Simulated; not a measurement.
**SrTe: a single-point run**

Wanted: a converged single-point run for SrTe, and a check of what comes out. The structure is shown as the input types it. The cell is built on a prototype (zincblende) and needn't be the phase found in nature.

Program: an electronic-structure code. Level of theory: density functional or hybrid calculation with the settings of its input, plane waves (as first typed). These are calculated values, not measurements.

3 further runs of the same task are left out: 1 for a known fault of the program, 2 that didn't finish.

### 1 The structure to begin with

The structure is cubic, space group F-43m (No. 216). The conventional cell has a = 7.450 Å, b = 7.450 Å, c = 7.450 Å, α = 90.00°, β = 90.00°, γ = 90.00°. Sr (site symmetry -43m) is surrounded by 4 Te at 3.23 Å. Te (site symmetry -43m) has 4 Sr at 3.23 Å as nearest neighbours.

Coordinates:

```
CELL_PARAMETERS angstrom
0.00000 3.72483 3.72483
3.72483 0.00000 3.72483
3.72483 3.72483 0.00000
ATOMIC_POSITIONS crystal
Sr 0.00000 0.00000 0.00000
Te 0.25000 0.25000 0.25000
```

### 2 The calculation

input.yaml reads:

```yaml
crystal:
  lattice:
    - [0.0, 3.7248317961, 3.7248317961]
    - [3.7248317961, 0.0, 3.7248317961]
    - [3.7248317961, 3.7248317961, 0.0]
  atoms:
    - { symbol: Sr, position: [0.0, 0.0, 0.0] }
    - { symbol: Te, position: [0.25, 0.25, 0.25] }
kpoints:
  mp_grid: { grid: [4, 4, 4] }
hamiltonian:
  xc: r2scan
scf:
  occupations: { method: fixed }
  n_extra_bands: 4
  convergence: { dr2_threshold: 0.01 }
  max_iter: 70
output:
  forces: true
  stress: true
  eigenvalues: true
```

Command:

```bash
dft run input.yaml --threads 4 --pin off --max-ram 3686MiB --backend cpu --events-out ev --progress --plain --runs-dir out
```

Q: Will this input give a usable result? If not, why, and what should change?

The run converged and reported no error, with warnings (force scf threshold loose, stress scf threshold loose). Its log warns: «scf.convergence.dr2_threshold = 1e-2 eV is looser than this run's default, which is 1e-7 eV or tighter. The error in the forces grows as the threshold's square root ...»

The threshold asked is loose, but the program put off the close and ended at dr2 = 3.4e-9, so little accuracy was lost here.

To check: delete scf.convergence.dr2_threshold (the default then holds).

Timing: of two timed runs behind this (inputs of 2 atoms), the shorter took 3.5 s of wall time and the longer 4.2 s, on 4 threads (processor not recorded). Among them: r2SCAN single point, 3.5 s. The program was a development build.
